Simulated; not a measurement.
input.yaml

```yaml
crystal:
  lattice:
    - [-1.5347531587, 1.5347531587, 1.5347531587]
    - [1.5347531587, -1.5347531587, 1.5347531587]
    - [1.5347531587, 1.5347531587, -1.5347531587]
  atoms:
    - { symbol: Re, position: [0.0, 0.0, 0.0] }
hamiltonian:
  xc: lda
  pseudopotentials:
    kind: paw_fr
    paw:
      Re: "pseudopotentials/Re.paw"
basis:
  ecutwfc: 420
  fft_grid_basis: typed
kpoints:
  mp_grid: { grid: [14, 14, 14], shift: [0, 0, 0] }
magnetization:
  noncollinear: true
  spin_orbit: true
scf:
  occupations: { method: fermi_dirac, width: 0.1 }
output:
  write_density: true
  write_potential: true
  elf: true
  volumetric_format: npy
```

Output

```
Warning: the record states the generating functional pbe (its physics header spells it `PBE`), which answers neither for hamiltonian.xc's functional nor for the lda family's — results may be inconsistent (PPs are generated against a specific XC)
Engine: dft, aarch64-unknown-linux-gnu
Pseudopotentials: kind: paw_fr
Pseudopotential: Re, paw_fr, valence charge 15, recommended cutoff 420 eV (normal) 
Functional definition: SPW92
  exchange = slater_x
  correlation = pw_c
non-collinear run that drives no moment, with spin-orbit: no starting moment large enough to seed its density (crystal.atoms[].spin), no starting occupations that ask for one, no magnetisation constraint and no magnetic field, so the semilocal B_xc is pinned to zero
Crystal: 1 atoms, lattice volume = 14.460 Å³
Basis set: ecut = 420 eV, 321 PW (Γ)
Bands: 24, of which v1, the nominal top of the filled ones, is band 15 counted from 1 (14 counted from 0)
Symmetry: 48 space group operations + 48 with time reversal
Magnetic group: BNS 229.141 (UNI 1643), of the structure as read, at distance tolerance 2.4e-5 Å
k-points: 104 of 2744
Projection manifold: j_resolved (fully-relativistic pseudo-atomic orbitals)
Non-local potential: Re, projectors of the file, l = 0: 3, l = 1: 4, l = 2: 4, l = 3: 2
PAW form: soft (Blöchl's): semilocal exchange-correlation on the pseudo side does not see the compensation charge
PAW frozen core: Re, regenerated for the run's functional, and the local potential with it (the file was generated under x = pbe(κ = 0.804, μ = 0.2195149727645171), c = pbe(β = 0.06672455060314922))
PAW one-centre angular grid: Re, 590 points (default); XC on 64 Gauss nodes
Initial density: superposition of atomic densities (chi_scale 0.1, normalization cell)
Initial wavefunctions: pseudopotential atomic-orbital guess
Functional: x = slater, c = lda
SCF iter   1: F=—  HF=-10633.368032 eV  |F-HF|=—  |Δ(HF+E_count)|=         —  Δρ=6.69e-2  dr2=4.83e-1  dr2_m=0.00e0 (ungated)  ethr=3.10e-3  |M|=0.00e0 ∫|m|=0.00e0 μB  |m|>n=0.0e0 m-floor=0.0e0 τ_xc=0.0e0  β_m=0.30  ⟨swp⟩=5.9  Hψ=6112  notcnv=0  defer=22
SCF iter   2: F=—  HF=-10633.215330 eV  |F-HF|=—  |Δ(HF+E_count)|=   1.53e-1  Δρ=3.87e-2  dr2=1.26e-1  dr2_m=0.00e0 (ungated)  ethr=3.10e-3  |M|=0.00e0 ∫|m|=0.00e0 μB  |m|>n=0.0e0 m-floor=0.0e0 τ_xc=0.0e0  β_m=0.45  ⟨swp⟩=2.0  Hψ=2005  notcnv=0  defer=166
SCF iter   3: F=—  HF=-10633.165584 eV  |F-HF|=—  |Δ(HF+E_count)|=   4.97e-2  Δρ=9.41e-3  dr2=3.45e-3  dr2_m=0.00e0 (ungated)  ethr=8.39e-4  |M|=0.00e0 ∫|m|=0.00e0 μB  |m|>n=0.0e0 m-floor=0.0e0 τ_xc=0.0e0  β_m=0.65  ⟨swp⟩=2.1  Hψ=1910  notcnv=0  defer=166
SCF iter   4: F=—  HF=-10633.163958 eV  |F-HF|=—  |Δ(HF+E_count)|=   1.63e-3  Δρ=6.24e-4  dr2=5.32e-5  dr2_m=0.00e0 (ungated)  ethr=2.30e-5  |M|=0.00e0 ∫|m|=0.00e0 μB  |m|>n=0.0e0 m-floor=0.0e0 τ_xc=0.0e0  β_m=0.69  ⟨swp⟩=2.2  Hψ=1886  notcnv=0  defer=166
SCF iter   5: F=—  HF=-10633.163935 eV  |F-HF|=—  |Δ(HF+E_count)|=   2.34e-5  Δρ=6.60e-5  dr2=1.06e-7  dr2_m=0.00e0 (ungated)  ethr=3.55e-7  |M|=0.00e0 ∫|m|=0.00e0 μB  |m|>n=0.0e0 m-floor=0.0e0 τ_xc=0.0e0  β_m=0.84  ⟨swp⟩=2.1  Hψ=1772  notcnv=0  defer=166
SCF iter   6: F=-10633.163935 eV  HF=-10633.163935 eV  |F-HF|=1.20e-9  |Δ(HF+E_count)|=   9.09e-8  Δρ=6.92e-6  dr2=2.01e-9  dr2_m=0.00e0 (ungated)  ethr=6.67e-10  |M|=0.00e0 ∫|m|=0.00e0 μB  |m|>n=0.0e0 m-floor=0.0e0 τ_xc=0.0e0  ⟨swp⟩=5.5  Hψ=4298  notcnv=0
SCF 1 converged in 6 iterations: F = -10633.163935 eV  dr2 = 2.01e-9
SCF converged after 6 iterations
Magnetization: |M| = 0.0000 μB,  M = (+0.0000, +0.0000, +0.0000) μB
Absolute magnetization: 0.0000 μB (∫|m|)
  site 0: m = (+0.0000, +0.0000, +0.0000) μB, |m| = 0.0000 μB  (R = 1.10 Å)
Free energy (F): -10633.163935 eV
Harris-Foulkes:  -10633.163935 eV  (|F-HF|=1.20e-9)
Internal energy: -10633.131069 eV  (E = F + TS)
E sigma→0 (E₀):  -10633.147502 eV
Entropy (-TS):   -0.032866 eV (-32.866 meV/atom)
Fermi energy:    25.101123 eV
--- Per-component energies (eV) ---
  E_band       = -72.865510
  E_kinetic    = 542.982373
  E_local      = -747.552769  (includes V_loc(G=0)·N_el)
  E_nonlocal   = 48.063447
  E_hartree    = 267.817874
  E_xc         = -400.496710
  E_vxc        = -305.155020  (∫ρ·V_xc dr)
  E_paw        = -8423.634713  (= ΣΔE_a)
  E_vpaw       = -146.839490  (= ΣTr[D̂ρ^β])
  E_aug_tail   = -0.000075  (compensation charges beyond the density's cutoff)
  E_ewald      = -1920.638837
  E_core_change = 0.328341  (= ΣΔE_core)
  E_smearing   = -0.032866  (= −TS)
  E_closure    = -0.000000  (closes the sum)
  Σ components = -10633.163935   (vs F -10633.163935, Δ=0.00e0)
--- Band table (eV; the first three rows and the last of 104) ---
  k-point 0: bands = ["-55.4674", "-55.4674", "-25.0507", "-25.0507", "-13.7048", "-13.7048", "-13.7048", "-13.7048", "14.2154", "14.2154", "22.0665", "22.0665", "22.0665", "22.0665", "22.6755", "22.6755", "25.9209", "25.9209", "25.9209", "25.9209", "39.7682", "39.7682", "39.7824", "39.7824"]
  k-point 1: bands = ["-55.4606", "-55.4606", "-25.0684", "-25.0684", "-13.7687", "-13.7687", "-13.7172", "-13.7172", "14.4744", "14.4744", "21.9865", "21.9865", "22.1388", "22.1388", "22.7560", "22.7560", "25.6994", "25.6994", "25.9293", "25.9293", "39.9808", "39.9808", "40.2034", "40.2034"]
  k-point 2: bands = ["-55.4414", "-55.4414", "-25.1181", "-25.1181", "-13.9442", "-13.9442", "-13.7518", "-13.7518", "15.1984", "15.1984", "21.6885", "21.6885", "22.0616", "22.0616", "23.3372", "23.3372", "25.3063", "25.3063", "25.9725", "25.9725", "40.3909", "40.3909", "41.4225", "41.4225"]
  k-point 103: bands = ["-55.2237", "-55.2237", "-25.6150", "-25.6150", "-14.8193", "-14.8193", "-14.8193", "-14.8193", "17.7354", "17.7354", "17.7354", "17.7354", "28.5401", "28.5401", "28.5401", "28.5401", "29.3712", "29.3712", "31.1010", "31.1010", "33.9816", "33.9816", "33.9816", "33.9816"]
```

The run behind this took 3.7 s of wall time on 2 threads of Arm Neoverse V1. The host was shared, so the time is rough. The program was a development build.
